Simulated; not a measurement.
# Relaxing sodium (diamond)

Theory: DFT, PBEsol, plane waves (420 eV) with PAW, scalar-relativistic. (PAW data from PBE, frozen cores regenerated.)

k-point mesh 8×8×8, Fermi-Dirac smearing 0.1 eV, no spin polarisation. Cell and atoms relax.

Starting structure:

```yaml
crystal:
  lattice:
    - [0.0, 3.7061924832, 3.7061924832]
    - [3.7061924832, 0.0, 3.7061924832]
    - [3.7061924832, 3.7061924832, 0.0]
  atoms:
    - { symbol: Na, position: [0.125, 0.125, 0.125] }
    - { symbol: Na, position: [0.875, 0.875, 0.875] }
hamiltonian:
  xc: pbesol
  pseudopotentials:
    kind: paw
    paw:
      Na: "pseudopotentials/Na.paw"
basis:
  ecutwfc: 420
  fft_grid_basis: typed
kpoints:
  mp_grid: { grid: [8, 8, 8], shift: [0, 0, 0] }
magnetization:
  spin_polarized: false
scf:
  occupations: { method: fermi_dirac, width: 0.1 }
relax:
  max_steps: 60
  f_tol: 0.01
  cell: {}
```

**Question.** What cell does the relaxation end in?

**Answer.** Fd-3m with a = 7.484 Å; 52.40 Å³ per atom against 50.91 at the start (2.9 %).

**Question.** How much energy does the relaxation gain?

**Answer.** 0.5 meV per atom.

Path of the relaxation (the plane waves are chosen anew near the end, which can shift the energy a little):

```tsv
step	E − E(final) (meV/atom)	V (Å³/atom)	P (GPa)	max force (eV/Å)
0	0.45	50.908	0.10	0.000
1	0.34	51.108	0.08	0.000
2	0.01	52.397	0.00	0.000
3	0.00	52.397	0.00	0.000
```

Run time: the PBEsol relaxation behind this (2 atoms in its input) took 3.5 s on 2 threads of Arm Neoverse V1. The host was shared with other jobs. The program was a development build.
